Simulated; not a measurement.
Space group P-3m1 (No. 164). a = 4.188 Å, b = 4.188 Å, c = 10.608 Å, α = 90.00°, β = 90.00°, γ = 120.00°
```tsv
atom	site	symmetry	x	y	z
Ge	2d	3m.	0.3333	0.6667	0.0684
Ge	2d	3m.	0.3333	0.6667	0.3072
Ge	2c	3m.	0.0000	0.0000	0.3817
Pd	1a	-3m.	0.0000	0.0000	0.0000
```

Equation of state of this Ge$_{6}$Pd structure (not necessarily the ground state), with shape and atoms relaxed at each volume where symmetry leaves them free. It has no gap at any of these volumes. Computed with DFT PBE, scalar-relativistic, plane waves, PAW.

Settings: cutoff 420 eV, Γ-centred mesh 12×12×4 on the computed 7-atom cell, Gaussian smearing of 0.10 eV; no spin polarisation.

```
V (Å³/atom)  E − E(largest V) (meV/atom)  P (GPa)
     20.255                        44.47    10.82
     20.945                         5.60     7.33
     21.636                       -19.47     4.42
     22.326                       -33.13     2.01
     23.017                       -37.36     0.00
     23.707                       -33.58    -1.72
     24.398                       -22.96    -3.17
     25.318                         0.00    -4.74
```

Fit a third-order Birch–Murnaghan equation, E = E0 + (9V0B0/16)·[(x − 1)³B0' + (x − 1)²(6 − 4x)] with x = (V0/V)^(2/3), to E(V).

V0 = 23.01 Å³/atom, B0 = 62 GPa, B0' = 4.8.

The cell was found from a proposed guess, not taken from experiment.

Time and hardware: of two of the runs behind this (PBE cell relaxation; inputs of 7 atoms), the shorter needed 15 s of wall time and the longer 1.9 min, on one thread of Intel Xeon 6975P-C (Granite Rapids). Launch command: `dft run input.yaml --threads 1 --pin off --max-ram 2560MiB --backend cpu --events-out ev --progress --plain --runs-dir out`. The hosts were shared, and the program was a development build.
